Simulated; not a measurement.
Molecular dynamics on a 2×2×1 supercell (16 atoms) of BP (NiAs type), relaxed with r2SCAN. Forces come from PBEsol in a PAW code: a Langevin thermostat at fixed volume, 100 K, steps of 3 fs. Classical nuclei, no spin polarisation; a few dozen steps show the first response, not equilibrium. The structure comes from a prototype and may be hypothetical.

```yaml
crystal:
  lattice:
    - [6.1598173775, 0.0, 0.0]
    - [-3.0799086887, 5.3345583316, 0.0]
    - [0.0, 0.0, 5.0145727567]
  atoms:
    - { symbol: B, position: [0.0, 0.0, 0.0] }
    - { symbol: B, position: [0.0, 0.0, 0.5] }
    - { symbol: P, position: [0.1666666667, 0.3333333333, 0.25] }
    - { symbol: P, position: [0.3333333333, 0.1666666667, 0.75] }
    - { symbol: B, position: [0.0, 0.5, 0.0] }
    - { symbol: B, position: [0.0, 0.5, 0.5] }
    - { symbol: P, position: [0.1666666667, 0.8333333333, 0.25] }
    - { symbol: P, position: [0.3333333333, 0.6666666667, 0.75] }
    - { symbol: B, position: [0.5, 0.0, 0.0] }
    - { symbol: B, position: [0.5, 0.0, 0.5] }
    - { symbol: P, position: [0.6666666667, 0.3333333333, 0.25] }
    - { symbol: P, position: [0.8333333333, 0.1666666667, 0.75] }
    - { symbol: B, position: [0.5, 0.5, 0.0] }
    - { symbol: B, position: [0.5, 0.5, 0.5] }
    - { symbol: P, position: [0.6666666667, 0.8333333333, 0.25] }
    - { symbol: P, position: [0.8333333333, 0.6666666667, 0.75] }
kpoints:
  mp_grid: { grid: [3, 3, 4] }
hamiltonian:
  xc: pbesol
scf:
  occupations: { method: fermi_dirac, width: 0.02 }
md:
  ensemble: nvt_langevin
  temperature: 100
  timestep: 3.0
  n_steps: 20
  initial_velocities: maxwell_boltzmann
  seed: 7890
```

Command: `dft run input.yaml --threads 4 --pin off --max-ram 3686MiB --backend cpu --events-out ev --progress --plain --runs-dir out`.

Q: What wall time did it need on 4 threads of Arm Neoverse N1 (shared host), load about 0.9 per core, and how much host memory at the peak?

A: About 88 s, with a peak of 0.58 GiB.

| step | t (fs) | T (K) | free energy F from step 0 (meV/atom) | kinetic energy (meV/atom) | largest force (eV/Å) |
| --- | --- | --- | --- | --- | --- |
| 0 | 0 | 94 | 0.0 | 12.1 | 0.00 |
| 1 | 3 | 93 | 0.4 | 12.0 | 0.16 |
| 2 | 6 | 82 | 1.4 | 10.6 | 0.31 |
| 3 | 9 | 70 | 2.8 | 9.1 | 0.45 |
| 4 | 12 | 60 | 4.3 | 7.8 | 0.56 |
| 5 | 15 | 55 | 5.6 | 7.1 | 0.67 |
| 6 | 18 | 50 | 6.6 | 6.4 | 0.77 |
| 7 | 21 | 52 | 6.9 | 6.7 | 0.84 |
| 8 | 24 | 66 | 6.2 | 8.5 | 0.88 |
| 9 | 27 | 82 | 4.4 | 10.5 | 0.90 |
| 10 | 30 | 108 | 1.5 | 13.9 | 0.88 |
| 11 | 33 | 145 | -2.8 | 18.8 | 0.90 |
| 12 | 36 | 186 | -8.6 | 24.0 | 1.02 |
| 13 | 39 | 228 | -15.7 | 29.5 | 1.13 |
| 14 | 42 | 284 | -24.2 | 36.7 | 1.24 |
| 15 | 45 | 331 | -34.1 | 42.7 | 1.27 |
| 16 | 48 | 389 | -45.4 | 50.3 | 1.35 |
| 17 | 51 | 487 | -59.6 | 62.9 | 1.59 |
| 18 | 54 | 587 | -77.3 | 75.9 | 1.73 |
| 19 | 57 | 692 | -96.9 | 89.4 | 1.65 |
| 20 | 60 | 793 | -117.0 | 102.4 | 1.46 |

The temperature starts at 94 K, is lowest at step 6 (50 K, 18 fs) and ends at 793 K. The atoms start on their lattice sites with kinetic energy alone, so much of it first passes into potential energy. The free energy ends below that of the starting lattice, which is therefore no minimum: the cell is distorting and heats up. By the last step the atoms have moved 0.29 Å in the root mean square, the drift of the whole cell taken out, 0.75 Å at most.

Positions (Å) and forces (eV/Å) at step 20:
```
B   -0.090  -0.041  -0.790     0.395  -0.325  -1.351
B   -0.041  -0.026   1.818     0.769   0.711  -1.016
P    0.032   1.883   1.296    -0.373  -0.444   0.417
P    1.515   0.875   3.855     0.683   0.574  -0.274
B   -1.565   2.513   0.190    -0.036  -0.027   0.703
B   -1.540   2.814   2.694     0.426  -0.083   0.498
P   -1.480   4.425   1.273    -0.084  -0.369   0.431
P    0.044   3.567   3.758    -0.619   0.054   0.052
B    3.013  -0.072  -0.112     0.111  -0.106  -0.220
B    3.033   0.053   2.450     0.207  -0.051  -0.380
P    3.069   1.732   1.276    -0.099   0.362   0.023
P    4.541   0.932   3.829    -1.019   0.789  -0.182
B    1.531   2.548   0.156     0.348  -0.118   0.401
B    1.465   2.709   2.661     0.279   0.137   0.347
P    1.476   4.453   1.235    -0.625  -0.524   0.249
P    3.064   3.467   3.733    -0.362  -0.580   0.301
```

Overlapping bands make a metal at that level, for which these meshes are coarse; small forces, stresses and energy differences are uncertain. A small overlap in a semilocal functional can be an artefact that a hybrid or GW lifts.
